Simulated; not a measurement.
## Formation energy of zincblende-structured ThAs

The computed numbers are results of LDA, scalar-relativistic (no spin polarisation) in a plane-wave PAW code at 420 eV, 8×8×8 k-mesh, Gaussian smearing of 0.05 eV; PAW files: the program's generated set soft_2.

This is a trial structure; measured cells of the compound in the Crystallography Open Database are in space group Fm-3m (rock salt).

It takes space group F-43m (No. 216, cubic). Conventional cell: a = 6.510 Å, b = 6.510 Å, c = 6.510 Å, α = 90.00°, β = 90.00°, γ = 90.00°. Around Th (site symmetry -43m) lie 4 As at 2.82 Å. As (site symmetry -43m) is surrounded by 4 Th at 2.82 Å. (Neighbours are counted to 15 % beyond the shortest distance.)

The elements were computed in their standard states with the same datasets, cutoff and functional (metals past bismuth relaxed, though not below 94.5 % of their measured volumes, the rest of the way estimated from pressure and bulk modulus). Absolute energies hang on the potentials; compare differences alone.

Energy of the relaxed cell (2 atoms, smearing extrapolated to zero): -17646.971 eV. Elements, in eV/atom: Th -12872.385, As -4773.672.

Task: What is the formation energy?

Result: [-17646.971 − (1 × -12872.385 + 1 × -4773.672)] / 2 = -0.46 eV/atom, or -44 kJ per mole of atoms.

The value is for 0 K, without zero-point energy. A negative value shows stability against the elements alone, not against other compounds or structures.

With 27 valence electrons in the calculation's cell and no magnetic order, the bands, two electrons each, can't all be full or empty: band theory demands a metal. (Only strong correlation, outside this picture, could make a Mott insulator of it.) A formal count (Th⁴⁺, As³⁻) leaves 1 electron a formula unit beyond the anions' closed shells. It goes into the bands above the anion p states, which fits the metal found.

Scalar-relativistic only: spin–orbit splittings of the heavy atoms' levels are missing. Spin polarisation wasn't tried.

Cost: 5 of the runs behind this (LDA single point; inputs of 2 atoms) needed 1.7 to 10 s of wall time each (median 1.8 s), on 4 threads of Arm Neoverse N1. Launch command: `dft run input.yaml --threads 4 --pin off --max-ram 4096MiB --backend cpu --events-out ev --progress --plain --runs-dir out`. The hosts were shared, and the program was a development build.
